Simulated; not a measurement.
Theory: DFT PBE, scalar-relativistic, plane waves, PAW. All cells share a 420 eV cutoff and Γ-centred k meshes spaced about 0.3 Å⁻¹ or finer (0.25 for metals, 2π included). No spin polarisation in the final relaxations.

Temperature and zero-point effects are left out. All come from trial cells, and lower structures may exist.

Question: Which of these relaxed structures of Si₆As is the lowest in energy?
A.

Space group P-3m1 (No. 164). a = 3.827 Å, b = 3.827 Å, c = 24.155 Å, α = 90.00°, β = 90.00°, γ = 120.00°
```json
{"atom": "Si", "site": "2d", "symmetry": "3m.", "x": "0.6667", "y": "0.3333", "z": "0.7207"}
{"atom": "Si", "site": "2d", "symmetry": "3m.", "x": "0.6667", "y": "0.3333", "z": "0.6234"}
{"atom": "Si", "site": "2c", "symmetry": "3m.", "x": "0.0000", "y": "0.0000", "z": "0.7539"}
{"atom": "Si", "site": "2d", "symmetry": "3m.", "x": "0.3333", "y": "0.6667", "z": "0.9833"}
{"atom": "Si", "site": "2d", "symmetry": "3m.", "x": "0.3333", "y": "0.6667", "z": "0.8853"}
{"atom": "Si", "site": "2c", "symmetry": "3m.", "x": "0.0000", "y": "0.0000", "z": "0.1480"}
{"atom": "As", "site": "2d", "symmetry": "3m.", "x": "0.3333", "y": "0.6667", "z": "0.5795"}
```

B.

Space group Cmcm (No. 63). a = 3.778 Å, b = 11.138 Å, c = 12.460 Å, α = 90.00°, β = 90.00°, γ = 90.00°
| atom | site | symmetry | x | y | z |
| --- | --- | --- | --- | --- | --- |
| Si | 8f | m.. | 0.5000 | 0.0729 | 0.1570 |
| Si | 8f | m.. | 0.0000 | 0.0303 | 0.9088 |
| Si | 8f | m.. | 0.5000 | 0.2607 | 0.0637 |
| As | 4c | m2m | 0.5000 | 0.2471 | 0.7500 |

C.

Space group I4/mmm (No. 139). a = 7.063 Å, b = 7.063 Å, c = 4.923 Å, α = 90.00°, β = 90.00°, γ = 90.00°
```csv
atom,site,symmetry,x,y,z
Si,4d,-4m2,0.0000,0.5000,0.2500
Si,8f,..2/m,0.7500,0.7500,0.7500
As,2a,4/mmm,0.0000,0.0000,0.0000
```

Answer: A. It has space group P-3m1 (No. 164); the next, B, with space group Cmcm (No. 63), lies 0.30 eV/atom higher. Counting Si atoms around As (those within 1.25 times the shortest such distance or 1.15 times the sum of covalent radii; a plus sign parts nearer from farther groups; the shortest distance is added where it is long for a bond), the lowest has As 3 and the next has As 8+8 from 3.0 Å. The lowest holds Si–Si nets (shortest 2.35 Å); the next holds Si–Si bonds in all directions (shortest 2.32 Å).

No dispersion correction is applied, so the spacing and binding between layers, chains or molecules are poorly described (P-3m1), and this can change margins and order among such cells. A magnetic state wasn't ruled out in cells without spin, among them I4/mmm. With atoms moved at random, P-3m1 came back. Without a clear test, and held by symmetry: Cmcm and I4/mmm. Some types were kept out of the candidates beforehand, so the set may lack a known form.

Time and hardware: 6 of the runs behind this (PBE cell relaxation; inputs of 7 to 14 atoms) took 52 s to 30 min of wall time each (median 2.5 min), on one thread of Intel Xeon at 2.5 GHz (Skylake/Cascade Lake). Launch command: `dft run input.yaml --threads 1 --pin off --max-ram 2560MiB --backend cpu --events-out ev --progress --plain --runs-dir out`. The hosts were shared, so the times are rough. The program was a development build.
